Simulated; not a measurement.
What a trial cell of LiBe₄ relaxes into

Method: DFT PBE, scalar-relativistic, plane waves, PAW. Cutoff 420 eV, Gaussian smearing, Γ-centred meshes. Cell and atoms relax first on a coarse mesh, the cell is then made exact in the group found at 0.06 to 0.08 Å, and last on a converged mesh; the steps can't lower the symmetry of their start. No spin polarisation.

A trial structure of LiBe₄ was built thus: species swapped into a database cell of TmAu4 (I4/m, No. 87), with Li on the Tm sites and Be on the Au sites. Its size is a rough estimate.

```cif
data_structure
_symmetry_space_group_name_H-M 'I4/m'
_symmetry_Int_Tables_number 87
_cell_length_a 4.8764
_cell_length_b 4.8764
_cell_length_c 3.0271
_cell_angle_alpha 90.000
_cell_angle_beta 90.000
_cell_angle_gamma 90.000
_cell_volume 71.98
loop_
_atom_site_label
_atom_site_type_symbol
_atom_site_symmetry_multiplicity
_atom_site_Wyckoff_symbol
_atom_site_fract_x
_atom_site_fract_y
_atom_site_fract_z
_atom_site_occupancy
Li1 Li 2 a 0.00000 0.00000 0.00000 1
Be1 Be 8 h 0.89996 0.30028 0.50000 1
```

Energies over the elements count from the elements' standard structures at the same level, with no fitted energy shifts.

Question: Which structure results?

Answer: The symmetry stays I4/m (No. 87). The volume per atom grows by 22.6 %, from 7.2 to 8.8 Å³. The shortest distance goes from 2.16 Å (Be–Be) to 2.12 Å (Be–Be). The ratio c/a of the conventional cell changes by a factor of 1.13. Conventional cell: a = 5.016 Å, c = 3.508 Å. Li is surrounded by 12 Be at 2.32–2.36 Å; Be is surrounded by 7 Be at 2.12–2.31 Å, 3 Li at 2.32–2.36 Å and 2 Be at 2.50 Å.

```cif
data_structure
_symmetry_space_group_name_H-M 'P 1'
_symmetry_Int_Tables_number 1
_cell_length_a 3.9571
_cell_length_b 3.9571
_cell_length_c 3.9571
_cell_angle_alpha 101.332
_cell_angle_beta 101.332
_cell_angle_gamma 127.374
_cell_volume 44.14
loop_
_atom_site_label
_atom_site_type_symbol
_atom_site_fract_x
_atom_site_fract_y
_atom_site_fract_z
_atom_site_occupancy
Li1 Li 0.00000 0.00000 0.00000 1
Be1 Be 0.19493 0.41944 0.61437 1
Be2 Be 0.80507 0.58056 0.38563 1
Be3 Be 0.41944 0.80507 0.22451 1
Be4 Be 0.58056 0.19493 0.77549 1
```

Question: How does it come out in energy, and is it a metal?

Answer:

- Energy over the elements: +0.15 eV/atom
- Gap on the 10×10×10 mesh of the 5-atom cell: 0 eV (a metal)

It can't be a ground state, since the elements alone are lower.

The last run used Gaussian smearing of 0.10 eV. Symmetry constrained the relaxation, so the result can be a saddle point. Another cell of the same search, in R-3m, lies 49 meV/atom lower, so this cell isn't the stable form at this level.

Cost: 3 of the runs behind this (PBE cell relaxation; inputs of 5 atoms) took 8.2 to 24 s of wall time each, on one thread of Arm Neoverse V1. Launch command: `dft run input.yaml --threads 1 --pin off --max-ram 2560MiB --backend cpu --events-out ev --progress --plain --runs-dir out`. The hosts were shared, so the times are rough. The program was a development build.
